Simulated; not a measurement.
A relaxed cell of LaLu3O6 is given with its symmetry left out. The cell was found from a structure generator's guess, not taken from experiment.

These are results of an electronic-structure code, DFT PBE, scalar-relativistic, plane waves, PAW, not measurements. Cutoff 420 eV, Γ-centred mesh, Gaussian smearing, no spin polarisation.

```xyz
10
Lattice="3.6903 0.0000 0.0000 -1.8451 3.1959 0.0000 0.0000 0.0000 11.8191" Properties=species:S:1:pos:R:3 pbc="T T T"
La    0.0000    2.1306    1.3916
Lu    1.8451    1.0653    4.4979
Lu    1.8451    1.0653   10.1638
Lu    0.0000    2.1306    7.3387
O     1.8451    1.0653    2.2485
O     1.8451    1.0653    7.9664
O     0.0000    2.1306    4.0138
O     0.0000    2.1306    9.6686
O     0.0000    0.0000   11.7016
O     0.0000    0.0000    6.0141
```

Energies over the elements count from the elements' standard structures at the same level (O₂ as a molecule), with no fitted energy shifts.

(1) Find its symmetry and describe it.

(2) How far does it lie from the elements in energy?

(3) Is it a metal?

Results:

(1) P3m1 (No. 156). Conventional cell: a = 3.690 Å, c = 11.819 Å. La is surrounded by 3 O at 2.30 Å, 4 O at 2.61–2.62 Å, 1 O at 3.54 Å, 6 La at 3.69 Å and 6 Lu at 3.72–3.77 Å; Lu on its first site has 4 O at 2.18–2.25 Å, 3 O at 2.61 Å, 1 O at 3.47 Å, 9 Lu at 3.55–3.69 Å and 3 La at 3.77 Å; Lu on its second site is surrounded by 4 O at 2.19–2.20 Å, 3 O at 2.63 Å, 9 Lu at 3.54–3.69 Å and 3 La at 3.72 Å; O on its first site is surrounded by 1 Lu at 2.25 Å, 3 La at 2.30 Å, 3 O at 2.77 Å and 3 O at 3.18 Å; 6 more sites not described.

(2) −3.380 eV/atom. A negative formation energy is needed for stability but isn't enough: competing phases decide.

(3) No, the gap on the 6×6×2 mesh is 3.89 eV.

The last run used a 6×6×2 mesh (in the run's order of axes) for its 10-atom cell and Gaussian smearing of 0.02 eV. Kohn–Sham gaps at this level usually fall short of measured ones. Symmetry constrained the relaxation, so the result can be a saddle point.

Wall time of the runs with 10 atoms in the input, where recorded: PBE single point, 7.8 s; PBE cell relaxation (2 runs), 28 s to 1.7 min each. They ran on 4 threads of Intel Xeon at 2.7 GHz. Launch command: `dft run input.yaml --threads 4 --pin off --max-ram 8192MiB --backend cpu --events-out ev --progress --plain --runs-dir out`. The times give a sense of scale, and aren't a controlled comparison. The hosts were shared, and the program was a development build.
